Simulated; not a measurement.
## Forms of Nb2Si2O: one energy to predict

The calculation used DFT PBE, scalar-relativistic, plane waves, PAW. Settings: cutoff 420 eV, Γ-centred meshes spaced at most about 0.3 Å⁻¹, and about 0.25 Å⁻¹ or finer for metals (2π included), Gaussian smearing. No spin polarisation.

Temperature and zero-point effects are left out. Rows are sorted by volume; energies count from the lowest form computed. Coordination counts Nb or Si atoms around O (for each partner element, those within 1.25 times its shortest distance or 1.15 times the sum of covalent radii, where it is the nearest in units of that sum or under 1.3). The table shows 5 of 7 forms computed.

```tsv
row	form	source	atoms	coordination	V (Å³/atom)	gap on mesh (eV)	ΔE (meV/atom)
1	C2/m	invented	5	O 6	14.3	0	0
2	P-3m1	invented	5	O 6	14.4	0	7
3	I4/mmm	invented	5	O 8	14.7	0	?
4	I4/mmm	invented	5	O 2	16.4	0	569
5	P4/mmm	invented	5	O 4	19.3	0	782
```

The cell of row 3:

```cif
data_structure
_symmetry_space_group_name_H-M 'I4/mmm'
_symmetry_Int_Tables_number 139
_cell_length_a 3.2891
_cell_length_b 3.2891
_cell_length_c 13.5574
_cell_angle_alpha 90.000
_cell_angle_beta 90.000
_cell_angle_gamma 90.000
_cell_volume 146.66
loop_
_atom_site_label
_atom_site_type_symbol
_atom_site_symmetry_multiplicity
_atom_site_Wyckoff_symbol
_atom_site_fract_x
_atom_site_fract_y
_atom_site_fract_z
_atom_site_occupancy
Nb1 Nb 4 e 0.00000 0.00000 0.39795 1
Si1 Si 4 d 0.00000 0.50000 0.25000 1
O1 O 2 a 0.00000 0.00000 0.00000 1
```

Question: Estimate the missing energy, and say where the row ranks.

Answer: 0.33 eV/atom, which puts it above row 2 and below row 4. Counting Nb or Si atoms around O, row 3 has O 8 and the lowest form (row 1) has O 6. Row 3 and the lowest form (row 1) both hold Si–Si nets.

An observed structure of this formula, if there is one, may be missing.

A magnetic state wasn't ruled out in cells without spin, among them C2/m, P-3m1, I4/mmm at 14.7 Å³/atom, I4/mmm at 16.4 Å³/atom, P4/mmm. Cells relaxed within their symmetry can be saddle points. Some structure types and database cells were kept out of the candidates from the start, so a known form may be missing.
